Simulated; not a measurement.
## Kick test of a cell of BeH2

The structure comes from a generated guess, relaxed at this level; another structure or a mixture of phases may lie lower.

Computed with an electronic-structure code, DFT PBE, scalar-relativistic, plane waves, PAW. Settings: cutoff 420 eV, Γ-centred mesh 6×4×6 on the computed 12-atom cell, Gaussian smearing of 0.02 eV; no spin polarisation.

The cell below (12 atoms, space group P2 (No. 3)) is relaxed within its symmetry.

```
Be H
1.0
     4.23177    0.00000   -0.00041
     0.00000    5.28353    0.00000
    -0.00688    0.00000    4.59542
Be H
4 8
Direct
  0.14443 0.12023 0.75733
  0.50000 0.81936 0.00000
  0.85557 0.12023 0.24267
  0.00000 0.51312 0.00000
  0.44011 0.98568 0.75319
  0.00000 0.01096 0.00000
  0.00000 0.02122 0.50000
  0.16236 0.38929 0.75885
  0.55989 0.98568 0.24681
  0.25655 0.65576 0.12985
  0.74345 0.65576 0.87015
  0.83764 0.38929 0.24115
```

For the test it was strained at random (σ = 1.5 % a component), the atoms were moved at random (σ = 0.15 Å), and all was relaxed again on a coarse 4×4×4 mesh (in the run’s order of axes) with 0.10 eV smearing, with no symmetry imposed.

Task: Is the structure stable against such a distortion?

Result: It returns, within 1 meV/atom of the unmoved cell on that mesh and with the same symmetry when read at 0.1 Å (P1 at 0.01 Å, so small strains and shifts remain). So it is stable against the distortions that fit this cell and that this random move excites. Modes that don't fit the cell aren't tested.

Wall-clock times with 12 atoms in the input, where recorded: PBE single point, 3.5 s; PBE cell relaxation (2 runs), 28 to 40 s each. They ran on one thread of Arm Neoverse V2. Launch command: `dft run input.yaml --threads 1 --pin off --max-ram 2560MiB --backend cpu --events-out ev --progress --plain --runs-dir out`. This isn't a like-for-like benchmark. The hosts were shared with other jobs. The program was a development build.
